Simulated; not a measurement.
Crystal: CrN.

```
Cr N
1.0
     2.89625    0.00000    0.00000
    -1.44812    2.50822    0.00000
     0.00000    0.00000    2.82659
Cr N
1 1
Cartesian
  0.0000 0.0000 0.0000
  1.4481 0.8361 1.4133
```

The cell comes from a database or a generator and needn't be the stable form of this composition.

Below is the output of the program for this cell. Logs are shortened: lines on timing, memory, paths and dates and some standing lists are left out, and cuts for length are marked.

```text
Warning: RAYON_NUM_THREADS=2 ignored (pool sized by the plan → 2); use --threads N
Cr: projections on atomic orbitals take those of the free atom [Ne] 3s2 3p6 3d5 4s1, of charge +0.00 (hamiltonian.pseudopotentials.projection_atoms); the dataset's partial waves leave at most 7.0e-7 of an orbital's norm unspanned inside its sphere
N: projections on atomic orbitals take those of the free atom [He] 2s2 2p3, of charge +0.00 (hamiltonian.pseudopotentials.projection_atoms); the dataset's partial waves leave at most 9.3e-9 of an orbital's norm unspanned inside its sphere
Engine: dft, aarch64-unknown-linux-gnu
Pseudopotentials: kind: paw
Pseudopotential: Cr, paw, valence charge 14, recommended cutoff 500 eV (meta_gga), Cr.paw
Pseudopotential: N, paw, valence charge 5, recommended cutoff 500 eV (meta_gga), N.paw
Functional definition: r2SCAN
  parameter k0 = 0.174
  parameter k1 = 0.065
  parameter a1 = 4.9479
  exchange = r2scan_x(k0 = k0, k1 = k1, a1 = a1)
  correlation = r2scan_c
Crystal: 2 atoms, lattice volume = 20.534 Å³
Basis set: ecut = 500 eV, 527 PW (Γ), exchange–correlation on 96×96×96 points (64 copies of the dense FFT grid, shifted against one another)
Bands: 14, of which v1, the nominal top of the filled ones, is band 10 counted from 1 (9 counted from 0)
Symmetry: 12 space group operations
Space group: P-6m2 (ITA 187), of the structure as read, at distance tolerance 2.7e-5 Å
k-points: 32 of 343 (time reversal used)
Non-local potential: Cr, projectors of the file, l = 0: 3, l = 1: 2, l = 2: 3, l = 3: 1
Non-local potential: N, projectors of the file, l = 0: 2, l = 1: 2, l = 2: 1
PAW form: soft (Blöchl's): semilocal exchange-correlation on the pseudo side does not see the compensation charge
PAW frozen core: Cr, regenerated for the run's functional (the file was generated under x = pbe(κ = 0.804, μ = 0.2195149727645171), c = pbe(β = 0.06672455060314922))
PAW frozen core: N, regenerated for the run's functional (the file was generated under x = pbe(κ = 0.804, μ = 0.2195149727645171), c = pbe(β = 0.06672455060314922))
PAW one-centre angular grid: Cr, 590 points (default); XC on 160 Gauss nodes
PAW one-centre angular grid: N, 302 points (default); XC on 160 Gauss nodes
Initial density: superposition of atomic densities (chi_scale 0.1, normalization cell, long waves kept (reshape's long-wave potential 0.00 eV rms))
Initial wavefunctions: pseudopotential atomic-orbital guess
Functional: x = r2scan, c = r2scan; τ floored in thin density (d = 2e-4 eV/Å³)
[... 10 lines left out ...]
SCF iter  10: F=—  HF=-3764.992809 eV  |F-HF|=—  |Δ(HF+E_count)|=   2.45e-7  Δρ=2.30e-5  dr2=1.28e-7  dr2_τ=3.36e-9  ethr=1.25e-8  ⟨swp⟩=1.0  Hψ=436  notcnv=0  defer=12
SCF iter  11: F=-3764.992809 eV  HF=-3764.992809 eV  |F-HF|=1.76e-8  |Δ(HF+E_count)|=   1.96e-9  Δρ=8.46e-6  dr2=1.82e-8  dr2_τ=3.58e-10  ethr=5.26e-10  ⟨swp⟩=5.6  Hψ=1479  notcnv=0
SCF 1 converged in 11 iterations: F = -3764.992809 eV  dr2 = 1.82e-8
  greatest PAW one-centre occupation: 1.000 electrons in one spin orbital (limit 2), on the Cr atom at site 0 (counted from 0), in its partial waves of l = 0
SCF converged after 11 iterations
Free energy (F): -3764.992809 eV
Harris-Foulkes:  -3764.992809 eV  (|F-HF|=1.76e-8)
Internal energy: -3764.990630 eV  (E = F + TS)
E sigma→0 (E₀):  -3764.991720 eV
Entropy (-TS):   -0.002179 eV (-1.089 meV/atom)
Fermi energy:    14.236747 eV
--- Per-component energies (eV) ---
  E_band       = -217.902249
  E_kinetic    = 463.931905
  E_local      = -1536.412399  (includes V_loc(G=0)·N_el)
  E_nonlocal   = 121.637786
  E_hartree    = 628.754202
  E_xc         = -194.153628
  E_vxc        = -279.942166  (∫ρ·V_xc dr)
  E_hubbard    = 2.430996  (on-site DFT+U / exact-exchange correction)
  E_vhub       = 0.059844  (the Hubbard potential's part of the band-sum identity)
  E_paw        = -1328.279368  (= ΣΔE_a)
  E_vpaw       = -261.778022  (= ΣTr[D̂ρ^β])
  E_aug_tail   = 0.000248  (compensation charges beyond the density's cutoff)
  E_vtau       = 17.087356  (kinetic-family band-sum trace: ∫τ·v_τ [+ j·A + Jᵃ·Aᵃ] dr)
  E_ewald      = -1922.598480
  E_core_change = -0.301892  (= ΣΔE_core)
  E_smearing   = -0.002179  (= −TS)
  E_closure    = 0.000000  (closes the sum)
  Σ components = -3764.992809   (vs F -3764.992809, Δ=0.00e0)
--- Forces (eV/Å), atoms counted from 1 ---
  atom   1  Cr    -0.00000000     0.00000000     0.00000000
  atom   2  N     -0.00000000     0.00000000     0.00000000
  max |Σ_I F_I| component: 1.55e-16 eV/Å
--- Stress (GPa, compression-positive) ---
      -48.774653      -0.000000       0.000000
       -0.000000     -48.774653       0.000000
        0.000000       0.000000     -70.029270
  P = ⅓ Tr σ = -55.8595 GPa (-558.595 kbar)
--- Band table (eV; the first three rows and the last of 32) ---
  k-point 0: bands = ["-61.2846", "-31.5269", "-31.1444", "-31.1444", "-3.2422", "10.7243", "10.7243", "11.1253", "12.0882", "14.6603", "14.6603", "16.0084", "16.0084", "18.4345"]
  k-point 1: bands = ["-61.2812", "-31.5630", "-31.1412", "-31.1412", "-2.9949", "9.8721", "10.8664", "10.8664", "12.7053", "14.2080", "14.2080", "16.1864", "16.1864", "19.1845"]
  k-point 2: bands = ["-61.2738", "-31.6435", "-31.1342", "-31.1342", "-2.3667", "7.9102", "11.2101", "11.2101", "13.5324", "13.5324", "13.5957", "16.1938", "16.1938", "20.7252"]
  k-point 31: bands = ["-61.2405", "-31.6626", "-31.2874", "-31.2359", "-0.7698", "8.0812", "8.2820", "10.0859", "12.9530", "14.6248", "15.2623", "15.9402", "17.4077", "21.6807"]
Occupation matrices written to <dir>
```

Question: What input gives this log?

Answer: Single point with r2SCAN+U, no spin polarisation. The files as run (others can give the same):

input.yaml
```yaml
crystal:
  lattice:
    - [2.89624747, 0.0, 0.0]
    - [-1.44812373, 2.50822388, 0.0]
    - [0.0, 0.0, 2.82659404]
  atoms:
    - { symbol: Cr, position: [0.0, 0.0, 0.0] }
    - { symbol: "N", position: [0.6666666667, 0.3333333333, 0.5] }
hamiltonian:
  xc: r2scan
  pseudopotentials: { kind: paw }
  hubbard: { sites: [{ species: Cr, l: d, u_eff: 2.0 }] }
kpoints:
  mp_grid: { grid: [7, 7, 7] }
scf:
  occupations: { method: gaussian, width: 0.05 }
output:
  forces: true
  stress: true
  eigenvalues: true
```

Potentials or basis: built-in PAW.
Command:
```sh
$ dft run input.yaml --threads 2 --pin off --max-ram 5632MiB --backend cpu --events-out ev --progress --plain --runs-dir out
```

Caveat: the pressure on the cell as given is tens of GPa; the run has no spin polarisation; U without spin polarisation on a metal has little footing; the PAW data sets come from PBE, with cores solved anew for the run's functional, which leaves a small shift of forces and pressure.

Timing: a run of the r2SCAN+U single point behind this (2 atoms in its input) took 2.4 s (wall time) on 2 threads of Arm Neoverse V1, with a peak memory of 0.34 GiB. The host was shared, so the time is rough. The program was a development build.
